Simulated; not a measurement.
**Trial structures of PrCuAs2: starts and ends**

The calculation used an electronic-structure code, DFT PBE, scalar-relativistic, plane waves, PAW, and for the lanthanide a 4f-in-core norm-conserving potential. All cells share a 660 eV cutoff and Γ-centred k meshes spaced at most about 0.3 Å⁻¹ (about 0.25 or finer for metals, 2π included). No spin polarisation in the final relaxations.

Each guess was relaxed in cell and atoms at zero pressure, within the symmetry of its start. All energies are static (0 K, no zero-point motion). Coordination counts As atoms around Cu and Pr (those within 1.25 times the shortest such distance or 1.15 times the sum of covalent radii, 1.27 where that leaves under three; a plus sign parts nearer from farther groups; the shortest distance is added where it exceeds 1.18 times the sum of covalent radii).

```
guess     made from  start group  V start (Å³/atom)  end group  V end (Å³/atom)   coordination at the end  gap on mesh (eV)  E over the lowest end (meV/atom)
    1  MgCdAu2 type       P4/mmm               20.2     P4/mmm             20.4                Pr 8, Cu 8                 0                               182
    2  MnCrSb2 type        P-3m1               21.5          ?                ?                         ?                 ?                                 ?
    3   random cell         I4mm               22.2       I4mm             21.6                Pr 8, Cu 4                 0                                 0
    4   random cell        P-6m2               25.9      P-6m2             28.3  Pr 2+6, Cu 12 from 4.0 Å                 0                               676
```

Guess 2 as it starts:

```yaml
crystal:
  lattice:
    - [4.13580, 0.00000, 0.00000]
    - [-2.06790, 3.58171, 0.00000]
    - [0.00000, 0.00000, 5.79929]
  atoms:
    - { symbol: Pr, position: [0.00000, 0.00000, 0.50000] }
    - { symbol: Cu, position: [0.00000, 0.00000, 0.00000] }
    - { symbol: As, position: [0.33333, 0.66667, 0.24932] }
    - { symbol: As, position: [0.66667, 0.33333, 0.75068] }
```

Question: Fill in the missing row: what does this guess relax into, and where does it rank?

Answer: It ends in Pr and Cu ordered on nickel arsenide sites, space group P-3m1 (No. 164), with a = 3.897 Å, c = 6.563 Å, 21.6 Å³/atom and no gap. It lies 9 meV/atom over the lowest end, above guess 3 and below guess 1. Counting As atoms around Cu and Pr, this end has Pr 6, Cu 6 and the lowest (guess 3) has Pr 8, Cu 4.

```
Pr Cu As
1.0
     3.89679    0.00000    0.00000
    -1.94839    3.37472    0.00000
     0.00000    0.00000    6.56269
Pr Cu As
1 1 2
Direct
  0.00000 0.00000 0.50000
  0.00000 0.00000 0.00000
  0.33333 0.66667 0.18943
  0.66667 0.33333 0.81057
```

Formation energies are uncorrected and refer to the elements' standard structures at the same level.

Question: Is the lowest end bound against the elements?

Answer: Yes: its formation energy is −0.48 eV/atom. A negative formation energy is needed for stability but isn't enough: competing phases decide.

For metals, differences of a few meV/atom aren't resolved. The reference form of As is held partly by dispersion forces, which this level lacks. Cells relaxed within their symmetry can be saddle points. A lower structure may well exist outside this small set. Some candidate types were left out of the draw beforehand, so a known form may be missing.

The lanthanide is trivalent by construction, without f bands, f moments or other valences. The reference runs of the other elements, and any phases without the lanthanide, used 420 eV, which shifts energies against them by under 10 meV/atom. The lanthanide's reference is the lowest of its hcp, dhcp and fcc cells.

Cost: 4 of the runs behind this (PBE cell relaxation; inputs of 4 atoms) took 3.1 to 7.6 min of wall time each, on one thread of Arm Neoverse V1. Launch command: `dft run input.yaml --threads 1 --pin off --max-ram 2560MiB --backend cpu --events-out ev --progress --plain --runs-dir out`. The hosts were shared with other jobs. The program was a development build.
